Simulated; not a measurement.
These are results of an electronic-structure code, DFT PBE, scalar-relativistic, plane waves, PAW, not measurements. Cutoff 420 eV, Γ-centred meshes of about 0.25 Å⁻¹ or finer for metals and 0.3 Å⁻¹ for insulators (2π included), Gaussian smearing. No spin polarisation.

Structures of Nb5N, relaxed with PBE:

A.

```
Nb N
1.0
    -1.62086    1.62086    9.12401
     1.62086   -1.62086    9.12401
     1.62086    1.62086   -9.12401
Nb N
5 1
Direct
  0.88678 0.88678 0.00000
  0.11322 0.11322 0.00000
  0.50000 0.50000 0.00000
  0.29549 0.29549 0.00000
  0.70451 0.70451 0.00000
  0.00000 0.00000 0.00000
```

B.

```
Nb N
1.0
     3.22518    0.00000    0.00000
     0.00000    3.22518    0.00000
     0.00000    0.00000   18.10610
Nb N
10 2
Direct
  0.00000 0.50000 0.17427
  0.00000 0.50000 0.93310
  0.50000 0.00000 0.82573
  0.50000 0.00000 0.06690
  0.00000 0.50000 0.73475
  0.50000 0.00000 0.26525
  0.00000 0.50000 0.35811
  0.50000 0.00000 0.64189
  0.00000 0.50000 0.54633
  0.50000 0.00000 0.45367
  0.00000 0.50000 0.05457
  0.50000 0.00000 0.94543
```

C.

```
Nb N
1.0
    -3.27011    3.27011    2.27774
     3.27011   -3.27011    2.27774
     3.27011    3.27011   -2.27774
Nb N
5 1
Direct
  0.00000 0.00000 0.00000
  0.19551 0.61149 0.80700
  0.38851 0.19551 0.58402
  0.80449 0.38851 0.19299
  0.61149 0.80449 0.41598
  0.50000 0.50000 0.00000
```

With PBE the energies per atom relative to A are: B +46 meV, C +87 meV.

Task: Does r2SCAN, as single points on these cells at 500 eV, keep the order?

Result: The order stays A < B < C.

```json
{"cell": "A", "group": "I4/mmm", "coarse PBE screen (meV/atom, to 10)": "0", "PBE, fine mesh (meV/atom)": "0", "r2SCAN at the PBE cell (meV/atom)": "0", "r2SCAN pressure (GPa)": "-1.3", "gap PBE (eV)": "0.00", "gap r2SCAN (eV)": "0.00"}
{"cell": "B", "group": "P4/nmm", "coarse PBE screen (meV/atom, to 10)": "40", "PBE, fine mesh (meV/atom)": "46", "r2SCAN at the PBE cell (meV/atom)": "45", "r2SCAN pressure (GPa)": "-1.4", "gap PBE (eV)": "0.00", "gap r2SCAN (eV)": "0.00"}
{"cell": "C", "group": "I4/m", "coarse PBE screen (meV/atom, to 10)": "80", "PBE, fine mesh (meV/atom)": "87", "r2SCAN at the PBE cell (meV/atom)": "91", "r2SCAN pressure (GPa)": "-1.0", "gap PBE (eV)": "0.00", "gap r2SCAN (eV)": "0.00"}
```

Energies count from A, gaps are read on the mesh, and pressure is positive in compression.

With atoms moved at random, A came back. B and C had no clear such test and can be saddle points.

Wall time of the runs with 6 to 12 atoms in the input, where recorded: r2SCAN single point (3 runs), 41 s to 1.9 min each; PBE cell relaxation (3 runs), 90 s to 4.6 min each. They ran on one thread of Arm Neoverse V1. Launch command: `dft run input.yaml --threads 1 --pin off --max-ram 2560MiB --backend cpu --events-out ev --progress --plain --runs-dir out`. Each time covers all that its run computed. The hosts were shared with other jobs. The program was a development build.
